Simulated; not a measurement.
MgF2 built on the fluorite prototype, relaxed with r2SCAN: the symmetry is Fm-3m (No. 225, cubic); a = 4.923 Å in the conventional setting, 9.94 Å³ an atom. Mg has 8 F at 2.13 Å; F has 4 Mg at 2.13 Å. The primitive cell holds 3 atoms in 29.82 Å³. No spin polarisation. The prototype was imposed, so other structures may be more stable.

Computed values: PBE gives a gap of 6.50 eV and PBE0 (25 % exact exchange) 9.47 eV; one over PBE's mean ε∞ is 0.466. HSE06 (6×6×6) gives a least gap of 8.70 eV and a least direct gap of 9.41 eV. In PBE's bands the lowest conduction level rises by 0.122 eV from Γ to the point 0.1276 1/Å along Γ–X; the direct gap at Γ is 7.17 eV. PBEsol's static dielectric constant, on its own cell, is 9.9. r2SCAN's ε∞ is 2.06.

(1) What is the density?

(2) Taking the gap as linear in the share of unscreened exchange, estimate the gap of the hybrid whose share is 1/ε∞.

(3) At what wavelength does absorption set in by HSE06, excitons left aside?

(4) Estimate the electron mass at Γ from the rise of PBE's conduction level.

(5) With that mass, what binding energy and radius does a hydrogenic donor have?

(6) What refractive index and reflectivity at normal incidence follow, below the gap and above the phonons?

(7) As a gate dielectric 4 nm thick, what equivalent oxide thickness and capacitance would it have, with 3.9 for amorphous SiO₂?

Results:

(1) The cell holds 1 Mg, 2 F: M = 1×24.305 + 2×18.998 = 62.30 u in V = 29.82 Å³. ρ = 1.66054 × M/V = 1.66054 × 62.30/29.82 = 3.469 g/cm³, for the static r2SCAN lattice.

(2) The slope is (9.47 − 6.50)/0.25 = 11.88 eV per unit share, so E_g ≈ 6.50 + 11.88 × 0.466 = 12.04 eV. The run with that share gives 12.11 eV (6×6×6 mesh), +0.07 eV from the straight line.

(3) λ = 1239.84 eV nm/E: 143 nm for the least gap, where it needs phonons and is weak, and 132 nm for direct transitions. That lies in the ultraviolet, so by this gap the crystal is transparent to visible light.

(4) A parabola gives m*/mₑ = (ħ²/2mₑ) k²/ΔE = 3.810 × 0.1276²/0.122 = 0.508. The band flattens away from Γ; with E(1 + E/E_g) = ħ²k²/2m* the mass at the edge is 0.508/(1 + 0.122/7.17) = 0.500 (1/E_g is only a rough value for the bending). It is PBE's mass, and a gap that is too small makes it too light.

(5) E_D = 13.606 eV × m*/ε⁰² = 13.606 × 0.500/9.9² = 69 meV; a_D = 0.529 Å × ε⁰/m* = 10 Å. That is only a cell or two, so the model fails here and the numbers are a rough scale.

(6) n = √2.06 = 1.435; R = ((n − 1)/(n + 1))² = (0.435/2.435)² = 3.2 % a face.

(7) EOT = t × 3.9/κ = 4 × 3.9/9.9 = 1.58 nm; C/A = ε₀κ/t = 8.854 × 9.9/4 = 21.9 fF/µm². This takes the ideal crystal's mean κ, without interface layers.

The meshes of the hybrids are coarse, so their gaps aren't converged to the digits shown.

Time and hardware: 11 timed runs behind this needed 0.92 to 31 s of wall time each (median 7.8 s), on 2 threads of Arm Neoverse V1. Of these: PBE band structure (3 atoms), 1.1 s; PBEsol relaxation (3 atoms), 3.5 s; r2SCAN relaxation (3 atoms), 7.6 s; PBEsol phonon run, 10 s; PBE0 single point (3 atoms), 23 s; HSE06 single point (3 atoms), 24 s. Launch command: `dft run input.yaml --threads 2 --pin off --max-ram 2211MiB --backend cpu --events-out ev --progress --plain --runs-dir out`. Each time covers all that its run computed. The hosts were shared with other jobs. The program was a development build.
